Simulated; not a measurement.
Cd started on a Ba site and Cd started on a Ba site, 6.88 Å apart on the ideal sites in cubic perovskite BaTiO3, 40 atoms, charge 0

All numbers come from an electronic-structure code (PAW, plane waves, no spin–orbit coupling) at the single k point (¼, ¼, ¼) without its symmetry partners. The atoms were relaxed with PBEsol in a fixed cell; other functionals are single points on those atoms unless said otherwise. The valence top and gap of the host come from its small cell on a dense mesh, with the band extrema sought between the mesh points, lined up by the mean potential, PBEsol gap 1.81 eV, r²SCAN gap 2.22 eV.

Cell: a = 7.940 Å, b = 7.940 Å, c = 7.940 Å, α = 90.00°, β = 90.00°, γ = 90.00°.

Nearest atoms after relaxation, from the placed atom (for vacancies from the middle of the vacant sites): O at 2.32 Å, O at 2.33 Å, O at 2.48 Å, O at 2.48 Å, O at 2.69 Å, O at 2.83 Å, O at 2.85 Å, O at 2.98 Å.

Chemical potentials μ are those of reference phases of the elements at zero temperature by the same functional (the usual solids, diamond for C, grey Sn, and the molecules H2, N2, O2, F2, Cl2, Br2 and S8).

```
functional  E(defect) − E(host) − Σ nμ + q·E_VBM (eV)  monopole (eV)  alignment (eV)  formation energy at E_F = VBM (eV)  moment (μB)                            wall time, shared host
    PBEsol                                      10.52           0.00            0.00                               10.52  0 (no spin)  33 s on 8 threads of Platinum 8488C (relaxation)
```

(1) Estimate the formation energy and moment that r²SCAN gives on these atoms.

All elements are taken at their own reference at once; growth conditions shift these energies, within the limits that competing phases set.

The ideal cubic host may itself distort, and that gain is in these energies.

One k point and a cell of this size can leave errors of several tenths of an eV in such numbers.

Results:

(1) 10.24 eV at E_F = VBM, moment 0 (no spin).

Replacing two Ba by Cd is costly relative to the elements, at 10.52 eV with PBEsol and 10.24 eV with r²SCAN. The main reason is chemical: Ba is far more electropositive than Cd, so returning it to the metal gives up strong ionic bonding to oxygen that the less electropositive Cd only partly restores. The modest difference between the functionals may reflect how each balances the oxide against the metals.

Size mismatch probably adds to the cost. Cd²⁺ is much too small for the Ba cage, and the relaxed surroundings are strongly uneven: the contacts at 2.32 and 2.33 Å are ordinary Cd–O bonds, while those from 2.69 Å outward are weak at most. This suggests that Cd moves off-centre, oxygen tilts towards it, or both, to improve its underbonded environment.

Since Cd²⁺ has the same charge as Ba²⁺, the substitution should need no electronic compensation. Whether the two Cd atoms attract or repel each other remains open without the energy of an isolated substituent.

Hardware used for the timed run behind this: 8 threads of Intel Xeon Platinum 8488C. The machine was shared with other jobs. The program was a development build.
